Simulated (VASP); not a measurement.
# Bi6Te7Se2 (Cm) in VASP: band structure with PBEsol

Aim: the band structure of Bi6Te7Se2 with PBEsol.

Program: VASP 6.6.1. These are calculated values, not measurements. Logs are shortened: lines on timing, memory, paths and dates and some standing lists are left out, and cuts for length are marked.

### Step 1. The crystal as given

It takes space group Cm (No. 8, monoclinic). Conventional cell: a = 7.490 Å, b = 12.974 Å, c = 10.328 Å, α = 90.00°, β = 103.85°, γ = 90.00°. Bi (site symmetry m) is surrounded by 5 Te at 3.04 to 3.23 Å and 1 Se at 3.16 Å. Bi (site symmetry 1) has 5 Te at 3.04 to 3.20 Å and 1 Se at 3.13 Å as nearest neighbours. Bi (site symmetry m) has 2 Se at 2.88 to 3.16 Å and 4 Te at 3.06 to 3.19 Å as nearest neighbours. Bi (site symmetry 1) is surrounded by 2 Se at 2.88 to 3.12 Å and 4 Te at 3.06 to 3.21 Å. Se (site symmetry m) is surrounded by 6 Bi at 3.12 to 3.16 Å. Around Se (site symmetry m) lie 3 Bi at 2.88 Å. Te (site symmetry 1) has 6 Bi at 3.19 to 3.23 Å as nearest neighbours. Te (site symmetry 1) has 3 Bi at 3.06 to 3.07 Å as nearest neighbours.

The cell was built by a generator and needn't be a form met in nature.

### Step 2. Band structure, PBEsol

Contents of INCAR:

```
SYSTEM = Bi6Te7Se2
PREC = Accurate
ENCUT = 520
EDIFF = 1E-7
ISMEAR = 0
SIGMA = 0.03
LREAL = .False.
LASPH = .True.
NELM = 80
ALGO = Fast
ISIF = 2
LWAVE = .False.
LCHARG = .False.
GGA = PS
NBANDS = 85
ICORELEVEL = 1
KPAR = 4
```

Contents of KPOINTS:

```
Automatic mesh
0
Gamma
  4 4 4
  0 0 0
```

Contents of POSCAR:

```
Bi6Te7Se2                               
1.0
    6.4861345877     -3.7447715512      0.0088107865
   -0.0004605070     -7.4903407139      0.0044053932
    2.1519928299     -1.2424536380    -10.0249997284
  Bi              Se              Te            
     6     2     7
Direct
     0.0580731623704975    0.6666666700000050    0.8061804298142409
     0.7311508486718361    0.3406466564319551    0.8049038856006022
     0.4051308451038012    0.9926866735680328    0.8049038856006093
     0.2677791920669477    0.6666666700000050    0.1981442909826675
     0.9266763195654129    0.3478758570275915    0.1976565293647876
     0.6078855165930428    0.9854574729723965    0.1976565293648160
     0.6622534316553852    0.6666666699999979    0.0022030272469735
     0.8911503962808018    0.6666666700000050    0.3490262444480517
     0.3368549168324721    0.3287013646534796    0.0028115814912654
     0.9988896214859403    0.0046319653465225    0.0028115814912654
     0.5434205535153569    0.3267511487286742    0.3708117295700199
     0.2035050422440198    0.0065821812713350    0.3708117295700199
     0.4502108820255977    0.6666666699999979    0.6301414553291175
     0.1265160241837679    0.3306538832213420    0.6309685500627817
     0.7905032474051128    0.0026794467786601    0.6309685500627817
```

Contents of KPOINTS_OPT:

```
explicit points
8
Reciprocal
 0.0000000000  0.0000000000  0.0000000000 1
-0.7287170219 -0.3643585110 -0.4095723403 1
-0.2712829781 -0.6356414890 -0.5904276597 1
-0.6046163118 -0.3023081559 -0.7015387714 1
-0.3953836882 -0.6976918441 -0.2984612286 1
 0.0000000000 -0.5000000000 -0.5000000000 1
-0.5000000000 -0.5000000000 -0.5000000000 1
-0.5000000000 -0.5000000000  0.0000000000 1
```

Potentials or basis: VASP PAW PBE potentials, release 64 (Bi_d, Se, Te).

Run with:

```console
$ cat potpaw_PBE.64/Bi_d/POTCAR potpaw_PBE.64/Se/POTCAR potpaw_PBE.64/Te/POTCAR > POTCAR
$ mpirun -np 4 vasp_std > vasp.out
```

OUTCAR:

```text
SYSTEM = Bi6Te7Se2
   PREC = Accurate
   ENCUT = 520
   EDIFF = 1E-7
   ISMEAR = 0
   LREAL = .False.
   LASPH = .True.
   NELM = 80
   ISIF = 2
   GGA = PS

 ion  position               nearest neighbor table
   1  0.058  0.667  0.806-  15 3.04  14 3.04  13 3.06   7 3.16  10 3.23   9 3.23
   2  0.731  0.341  0.805-  14 3.04  13 3.05  15 3.07   7 3.13  10 3.20   9 3.20
   3  0.405  0.993  0.805-  15 3.04  13 3.05  14 3.07   7 3.13   9 3.20  10 3.20
   4  0.268  0.667  0.198-   8 2.88  12 3.06  11 3.06   7 3.16  10 3.19   9 3.19
   5  0.927  0.348  0.198-   8 2.88  11 3.06  12 3.07   7 3.12   9 3.19  10 3.21
   6  0.608  0.985  0.198-   8 2.88  12 3.06  11 3.07   7 3.12  10 3.19   9 3.21
   7  0.662  0.667  0.002-   6 3.12   5 3.12   3 3.13   2 3.13   4 3.16   1 3.16
   8  0.891  0.667  0.349-   6 2.88   5 2.88   4 2.88
   9  0.337  0.329  0.003-   4 3.19   5 3.19   3 3.20   2 3.20   6 3.21   1 3.23
  10  0.999  0.005  0.003-   4 3.19   6 3.19   2 3.20   3 3.20   5 3.21   1 3.23
  11  0.543  0.327  0.371-   4 3.06   5 3.06   6 3.07  15 3.59  14 3.59  13 3.62
  12  0.204  0.007  0.371-   4 3.06   6 3.06   5 3.07  14 3.59  15 3.59  13 3.62
  13  0.450  0.667  0.630-   3 3.05   2 3.05   1 3.06  12 3.62  11 3.62
  14  0.127  0.331  0.631-   1 3.04   2 3.04   3 3.07  12 3.59  11 3.59
  15  0.791  0.003  0.631-   1 3.04   3 3.04   2 3.07  11 3.59  12 3.59

  LATTYP: Found a base centered monoclinic cell.
 ALAT       =     7.4895482835
 B/A-ratio  =     1.7322955534
 C/A-ratio  =     1.3790387889
 COS(beta)  =    -0.2394482596

  Lattice vectors:

 A1 = (  -6.4865950947,  -3.7455691627,  -0.0044053933)
 A2 = (   0.0004605070,   7.4903407139,  -0.0044053932)
 A3 = (   2.1519928299,  -1.2424536380, -10.0249997284)

Analysis of symmetry for initial positions (statically):
=====================================================================
 Subroutine PRICEL returns:
 Original cell was already a primitive cell.

 Routine SETGRP: Setting up the symmetry group for a
 base centered monoclinic supercell.

 Subroutine GETGRP returns: Found  2 space group operations
 (whereof  1 operations were pure point group operations)
 out of a pool of  4 trial point group operations.

The static configuration has the point symmetry C_1 .
 The point group associated with its full space group is C_1h.

Analysis of symmetry for dynamics (positions and initial velocities):
=====================================================================
[... 202 lines left out ...]
   6-  1s -90629.9493  2s -16272.6622  2p -13913.0285  3s  -3920.6114  3p  -3246.8406
       3d  -2571.7637  4s   -892.3428  4p   -671.6745  4d   -419.9122  4f   -142.6903
       5s   -147.7869  5p    -85.8823
   7-  1s -12491.6420  2s  -1595.1347  2p  -1401.4870  3s   -201.7652  3p   -141.2352
       3d    -41.4182
   8-  1s -12491.8066  2s  -1595.2965  2p  -1401.6493  3s   -201.9277  3p   -141.3979
       3d    -41.5807
   9-  1s -31609.8024  2s  -4837.3819  2p  -4340.7780  3s   -953.6023  3p   -792.2601
       3d   -548.5095  4s   -153.1174  4p   -103.1584  4d    -30.4878
  10-  1s -31609.8024  2s  -4837.3819  2p  -4340.7780  3s   -953.6023  3p   -792.2601
       3d   -548.5095  4s   -153.1174  4p   -103.1584  4d    -30.4878
  11-  1s -31609.9961  2s  -4837.5601  2p  -4340.9585  3s   -953.7597  3p   -792.4178
       3d   -548.6690  4s   -153.2415  4p   -103.2789  4d    -30.5980
  12-  1s -31609.9961  2s  -4837.5601  2p  -4340.9585  3s   -953.7597  3p   -792.4178
       3d   -548.6690  4s   -153.2415  4p   -103.2789  4d    -30.5980
  13-  1s -31610.0524  2s  -4837.6147  2p  -4341.0134  3s   -953.8118  3p   -792.4699
       3d   -548.7214  4s   -153.2890  4p   -103.3258  4d    -30.6431
  14-  1s -31610.0530  2s  -4837.6154  2p  -4341.0141  3s   -953.8133  3p   -792.4714
       3d   -548.7228  4s   -153.2921  4p   -103.3292  4d    -30.6472
  15-  1s -31610.0530  2s  -4837.6154  2p  -4341.0141  3s   -953.8133  3p   -792.4714
       3d   -548.7228  4s   -153.2921  4p   -103.3292  4d    -30.6472

 E-fermi :   5.9594     XC(G=0):  -9.5454

 val. band max:        5.8982246702   @ k =   0.0000   0.0000   0.0000
 cond. band min:       6.0204881840   @ k =   0.0000   0.0000   0.0000
 fundamental gap:      0.1222635137
 Fermi energy:         5.9593564251

 k-point     1 :       0.0000    0.0000    0.0000
  band No.  band energies     occupation
      1     -17.2423      2.00000
      2     -17.2356      2.00000
      3     -17.2320      2.00000
      4     -17.2279      2.00000
      5     -17.2269      2.00000
      6     -17.2247      2.00000
[... 2077 lines left out ...]
     83       8.5969      0.00000
     84       9.0337      0.00000
 [bands above 84 left out]

------------------------ aborting loop because EDIFF is reached ----------------------------------------

  FORCE on cell =-STRESS in cart. coord.  units (eV):
  Direction    XX          YY          ZZ          XY          YZ          ZX
  --------------------------------------------------------------------------------------
  -------------------------------------------------------------------------------------
  Total       -0.0251269     -0.0328675     -0.0236836     -0.0067035     -0.0076734      0.0132909
  in kB       -0.0826297     -0.1080845     -0.0778833     -0.0220445     -0.0252340      0.0437069
  external PRESSURE =      -0.0895325 kB  Pullay stress =       0.0000000 kB

 VOLUME and BASIS-vectors are now :
 -----------------------------------------------------------------------------
  energy-cutoff  :      520.00
  volume of cell :      487.21
      direct lattice vectors                 reciprocal lattice vectors
     6.486134588 -3.744771551  0.008810787     0.154135850  0.000009983  0.033085970
    -0.000460507 -7.490340714  0.004405393    -0.077076571 -0.133500537 -0.000000000
     2.151992830 -1.242453638-10.024999728     0.000101597 -0.000058657 -0.099721547

 POSITION                                       TOTAL-FORCE (eV/Angst)
 -----------------------------------------------------------------------------------
      2.11126     -6.21267     -8.07851        -0.003308      0.001910     -0.000996
      6.47433     -6.28961     -8.06122        -0.000852      0.000214     -0.000707
      4.35942     -9.95274     -8.06122        -0.000611      0.000631     -0.000707
      2.16295     -6.24252     -1.98110         0.002225     -0.001284      0.000376
      6.43574     -6.32148     -1.97181         0.000743      0.000354     -0.001074
      4.36773     -9.90338     -1.97181         0.000065     -0.000821     -0.001074
      4.29990     -7.47629     -0.01331         0.000391     -0.000226     -0.000004
      6.53092     -8.76436     -3.48820         0.002375     -0.001371      0.002911
      2.19079     -3.72702     -0.02377         0.000769      0.000238      0.000647
      6.48498     -3.77880     -0.01936         0.000178     -0.000785      0.000647
      4.32253     -4.94318     -3.71116         0.000072     -0.000155      0.000461
      2.11794     -1.27210     -3.71557         0.000170      0.000015      0.000461
      4.27588     -7.46242     -6.31026        -0.002289      0.001321     -0.001571
      2.17829     -3.73443     -6.32289         0.000411      0.000628      0.000315
      6.48515     -3.76427     -6.31848        -0.000338     -0.000670      0.000315
 -----------------------------------------------------------------------------------
    total drift:                                0.000189     -0.000351     -0.002128

  FREE ENERGIE OF THE ION-ELECTRON SYSTEM (eV)
  ---------------------------------------------------
  free  energy   TOTEN  =       -61.9379142924 eV

  energy  without entropy=      -61.9379059735  energy(sigma->0) =      -61.93791013
```

OSZICAR:

```text
N       E                     dE             d eps       ncg     rms          rms(c)
DAV:   1     0.150099537358E+04    0.15010E+04   -0.64658E+04  4080   0.168E+03
DAV:   2     0.149981007910E+03   -0.13510E+04   -0.13112E+04  4344   0.436E+02
[... 16 lines left out ...]
       N       E                     dE             ncg
DAV:   1     0.127560751051E+05   -0.13642E+05     1360
DAV:   2     0.186955290058E+04   -0.10887E+05     1464
DAV:   3     0.287335909147E+03   -0.15822E+04     1594
DAV:   4     0.182059014063E+03   -0.10528E+03     1560
DAV:   5     0.176052697606E+03   -0.60063E+01     1880
DAV:   6     0.175893409893E+03   -0.15929E+00     1824
DAV:   7     0.175888340942E+03   -0.50690E-02     2016
DAV:   8     0.175888212326E+03   -0.12862E-03     1840
DAV:   9     0.175888208856E+03   -0.34698E-05     1832
DAV:  10     0.175888208772E+03   -0.83584E-07     1040
```

stdout:

```text
POSCAR found type information on POSCAR BiSeTe
 POSCAR found :  3 types and      15 ions
 scaLAPACK will be used
 -----------------------------------------------------------------------------
|                                                                             |
|                                                                             |
|     You enforced a specific xc type in the INCAR file but a different       |
|     I HOPE YOU KNOW WHAT YOU ARE DOING!                                     |
|                                                                             |
 -----------------------------------------------------------------------------

 LDA part: xc-table for (Slater+PW92), standard interpolation
 POSCAR, INCAR and KPOINTS ok, starting setup
 FFT: planning ... GRIDC
 FFT: planning ... GRID_SOFT
 FFT: planning ... GRID
 WAVECAR not read
 entering main loop
 Start KPOINTS_OPT (optional k-point list driver)
k-point batch [1-8\8]
```

It took 4.7 min on 4 MPI ranks of Intel Xeon 6975P-C (Granite Rapids), shared host; peak memory 1.4 GiB.

What came out:

| Quantity | Value |
| --- | --- |
| Free energy | -61.9379 eV |
| Pressure | 0.0 GPa |
| Largest force | 0.004 eV/Å |
| Band gap on the k mesh | 0.12 eV, direct |
| Band gap along the path | 0.12 eV, direct |

Forces in eV/Å, atoms in the order of the input:
```
Bi  -0.003  0.002 -0.001
Bi  -0.001  0.000 -0.001
Bi  -0.001  0.001 -0.001
Bi   0.002 -0.001  0.000
Bi   0.001  0.000 -0.001
Bi   0.000 -0.001 -0.001
Se   0.000  0.000  0.000
Se   0.002 -0.001  0.003
Te   0.001  0.000  0.001
Te   0.000 -0.001  0.001
Te   0.000  0.000  0.000
Te   0.000  0.000  0.000
Te  -0.002  0.001 -0.002
Te   0.000  0.001  0.000
Te   0.000 -0.001  0.000
```

Levels at points of the mesh, in eV from the valence-band top:
```tsv
k point	band 68	band 69	band 70	band 71	band 72	band 73	band 74	band 75	band 76	band 77
(0.00, 0.00, 0.00)	-1.11	-0.93	-0.67	-0.54	0.00	0.12	0.76	0.76	1.18	1.26
(0.50, 0.00, 0.00)	-0.79	-0.74	-0.61	-0.53	-0.45	0.54	1.03	1.08	1.21	1.23
(0.00, 0.50, 0.00)	-0.91	-0.70	-0.68	-0.57	-0.32	0.82	0.94	1.02	1.26	1.44
(0.00, 0.00, 0.50)	-1.15	-1.02	-0.88	-0.80	-0.47	0.68	1.18	1.20	1.32	1.43
(0.50, 0.00, 0.50)	-1.11	-0.99	-0.94	-0.90	-0.83	0.94	1.29	1.36	1.48	1.62
(0.00, 0.50, 0.50)	-1.19	-1.15	-1.12	-1.02	-0.56	0.54	1.23	1.54	1.71	1.83
```

Core levels (eV, on the scale of the bands):
```csv
atom,levels
1 Bi,"1s -90629.9, 2s -16272.6, 2p -13913.0, 3s -3920.6, 3p -3246.8, 3d -2571.8, 4s -892.3, 4p -671.7, 4d -419.9, 4f -142.7, 5s -147.8, 5p -85.9"
2 Bi,"1s -90629.9, 2s -16272.6, 2p -13913.0, 3s -3920.6, 3p -3246.8, 3d -2571.7, 4s -892.3, 4p -671.6, 4d -419.9, 4f -142.7, 5s -147.8, 5p -85.8"
3 Bi,"1s -90629.9, 2s -16272.6, 2p -13913.0, 3s -3920.6, 3p -3246.8, 3d -2571.7, 4s -892.3, 4p -671.6, 4d -419.9, 4f -142.7, 5s -147.8, 5p -85.8"
4 Bi,"1s -90630.0, 2s -16272.7, 2p -13913.0, 3s -3920.6, 3p -3246.8, 3d -2571.8, 4s -892.3, 4p -671.7, 4d -419.9, 4f -142.7, 5s -147.8, 5p -85.9"
5 Bi,"1s -90629.9, 2s -16272.7, 2p -13913.0, 3s -3920.6, 3p -3246.8, 3d -2571.8, 4s -892.3, 4p -671.7, 4d -419.9, 4f -142.7, 5s -147.8, 5p -85.9"
6 Bi,"1s -90629.9, 2s -16272.7, 2p -13913.0, 3s -3920.6, 3p -3246.8, 3d -2571.8, 4s -892.3, 4p -671.7, 4d -419.9, 4f -142.7, 5s -147.8, 5p -85.9"
```

Caveat: the PAW data sets were made with another functional, which shifts forces and pressure a little; spin-orbit coupling is left out, which as a rule narrows the gap of such compounds by several tenths of an eV. As with any semilocal functional, this PBEsol gap is likely too small.
